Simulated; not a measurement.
## Charge transition levels of Cr started on a Zn site in zincblende ZnSe

Supercell of 64 atoms (a = 11.267 Å, b = 11.267 Å, c = 11.267 Å, α = 90.00°, β = 90.00°, γ = 90.00°), the single k point (¼, ¼, ¼) without its symmetry partners, the program with PAW and plane waves, without spin–orbit coupling. Each charge state was relaxed with PBEsol; where several starts ran, each row takes the lowest. The valence top and gap of the host come from its small cell on a dense mesh, with the band extrema sought between the mesh points, lined up by the mean potential. Energies hold the monopole and alignment terms (assumed dielectric constant 8.6) and put the Fermi level at the host's valence top.

PBEsol (host gap 1.24 eV):

```csv
charge,energy less that of q = +3 (eV),moment (μB),nearest atoms to the placed atom or the middle of the vacant sites (Å)
+3*,0.000,2.8‡,"Se 2.34, Se 2.35, Se 2.35, Se 2.35"
+2,-1.016,2.0,"Se 2.34, Se 2.35, Se 2.35, Se 2.35"
+1,-1.206,3.0,"Se 2.40, Se 2.40, Se 2.40, Se 2.42"
0,-0.657,4.0,"Se 2.45, Se 2.46, Se 2.47, Se 2.48"
−1*,0.784,5.0,"Se 2.48, Se 2.49, Se 2.49, Se 2.49"
```

Task: Where do the PBEsol transition levels lie? A level (q/q′) is [E(q′) − E(q)]/(q − q′).

Result: Among the charges computed, from the valence top: (+3/+2) at -1.02 eV (with a starred state), below the gap; (+2/+1) at -0.19 eV, below the gap; (+1/0) at 0.55 eV; (0/−1) at 1.44 eV (with a starred state), above the gap.

* the charge sits partly or wholly in a band of the host, so this cell can't place a level with this state, and a match or miss with it says little.

A level within a few tenths of an eV of an edge may be shallow, or near the edge only because that functional's gap is too small. A cell of this size at one k point can't place a shallow carrier.

The alignment term reaches 0.35 eV here, and the levels are uncertain by a good part of that.

By PBEsol the host's top filled band at this k point lies 0.16 eV below the valence top and its lowest empty band 1.00 eV above the conduction edge. A charge in those bands shifts the levels by as much, and the point-charge term doesn't apply to it.

A level outside the gap means that one of its two charge states isn't stable for a Fermi level in the gap, in this cell.

‡ the moment ended far from its start, and no run at another spin was made to compare.

The one level well inside the gap, (+1/0) at 0.55 eV, lies near the middle and makes substitutional Cr a deep donor. The moments of 3.0 and 4.0 μB on either side of it fit high-spin Cr³⁺ (d³) and Cr²⁺ (d⁴), so the transition is probably a change of d occupation rather than the binding of a band carrier. From +2 to neutral the Cr–Se distances lengthen, as expected when electrons enter t₂ orbitals that are antibonding with Se p.

Neutral d⁴ Cr in a tetrahedral field is subject to a Jahn–Teller effect. The narrow spread of its four distances doesn't rule this out, since a tetragonal distortion can change the angles and leave the bonds equal.

Cr⁺ is known in ZnSe from spin resonance, which puts the acceptor level inside the real gap. Its computed position above the gap therefore probably reflects the conduction edge lying too low in PBEsol, and is no evidence against Cr acting as an electron trap.

Timing: 11 timed runs behind this (inputs of 2 to 64 atoms) took 0.9 to 31 s of wall time each (median 11 s), on 2 to 8 threads of Arm Neoverse V2 (where recorded), plus one NVIDIA GB200 or GB300 GPU for 8 of the runs. Among them: PBEsol relaxation (4 runs, 64 atoms), 7.9 to 27 s each on one NVIDIA GB200 or GB300 GPU, with 8 threads; PBEsol single point (6 runs, 2 to 64 atoms), 0.9 to 31 s each on 2 to 8 threads, plus one NVIDIA GB300 GPU for 3 of the runs. Launch command of the longest: `dft run in.yaml --threads 2 --pin off --max-ram 4750MiB --runs-dir r --events-out ev --progress --plain`. This isn't a like-for-like benchmark. Some machines were shared, so the times are rough. The program was a development build.
